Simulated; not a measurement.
Two states of RbVF₃

```xyz
5
Lattice="4.2127 -0.0224 0.0127 -0.0224 4.0830 -0.0570 0.0127 -0.0570 4.1462" Properties=species:S:1:pos:R:3 pbc="T T T"
Rb    3.9669    4.0236   -0.0213
F     2.2241    1.8443    3.9390
F     4.0240    1.9191    2.2325
F     2.1475    4.0090    1.9607
V     2.1095    1.8378    2.0921
```

Level: PBE, with U_eff = 5.04 eV on V d (all-electron-ortho-atomic projectors); 420 eV; 4×5×4 (shifted by 0, 0, 0.5 steps) mesh; fermi-dirac occupations (width 0.1 eV); the program, fixed geometry.

State A: V5 up (collinear spin). State B: no moments (no spin polarisation).

**Question.** Which state is lower, and how do they differ?

**Answer.** State A is lower by 675.7 meV an atom at zero smearing; in free energy at this smearing B lies +668.0 meV an atom from A.

| state | free energy (meV/atom) | largest moment in a small sphere (μB) | net moment (μB/cell) | gap on mesh (eV) | pressure (GPa) | largest force (eV/Å) |
| --- | --- | --- | --- | --- | --- | --- |
| A | 0.0 | 2.04 | 3.00 | 3.48 | 14.8 | 4.50 |
| B | 668.0 | 0.00 | 0.00 | metal | 13.2 | 4.36 |

Origin: a strained cell with displaced atoms, so it need not be a known compound. Caveats: an odd or shifted mesh can miss the band edges, so this level's true gap may be smaller; atoms or cell far from equilibrium; odd electron count without spin polarisation, so a magnetic state may lie lower; the k mesh is coarse if the cell is a metal.

Cost: of two timed runs behind this (inputs of 5 atoms), the shorter needed 8.9 s of wall time and the longer 41 s, on one thread (processor not recorded). The program was a development build.
